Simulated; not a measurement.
**YFe2Si2, 5 atoms: time against threads**

Wanted: the time that a relaxation at LDA takes for YFe2Si2, and how the time changes with the share of the machine.

Program: an electronic-structure code (relaxation, LDA, plane waves PAW). Host: Arm Neoverse N1, 56 cores, 56 hardware threads, 90 GiB; it was booked for these runs alone, one at a time. Each run is timed once from launch to exit, start-up included.

### 1 What is computed

The cell holds 5 atoms in 74 Å³, with the atoms displaced at random so that no symmetry is left.

### 2 Baseline

input.yaml

```yaml
crystal:
  lattice:
    - [-1.975352, 1.975352, 4.717803]
    - [1.975352, -1.975352, 4.717803]
    - [1.975352, 1.975352, -4.717803]
  atoms:
    - { symbol: "Y", position: [0.009398, 0.010574, 0.000484] }
    - { symbol: Fe, position: [0.744422, 0.242032, 0.500229] }
    - { symbol: Fe, position: [0.242543, 0.739518, 0.501454] }
    - { symbol: Si, position: [0.638319, 0.641333, -0.006668] }
    - { symbol: Si, position: [0.362691, 0.362182, -0.010986] }
kpoints:
  mp_grid: { grid: [5, 5, 7] }
hamiltonian:
  xc: lda
scf:
  occupations: { method: cold, width: 0.15 }
relax:
  f_tol: 0.03
  max_steps: 60
  escape_saddle: false
```

Started as:

```sh
$ taskset -c 8-63 dft run input.yaml --threads 28 --backend cpu --max-ram 64GiB --events-out ev --progress --plain --runs-dir out
```

### 3 On 4 threads

input.yaml is that of step 2.

(Steps that only read results are left out.)

Q: Predict the timings and the best choice. Wanted: reference; fastest over threads; speed-up from 4 to 28 threads.

The runs gave:

```
                     quantity                 value
                    reference   5.1 s on 28 threads
         fastest over threads           5.1 s on 28
speed-up from 4 to 28 threads  5.3 (76 % efficient)
```

**Reading.** Going from 4 to 28 threads cuts the time by a factor of 5.3, 76 % of the ideal. In the reference run the eigensolver takes 64 % of the time. The figures hold for this build, input and host.
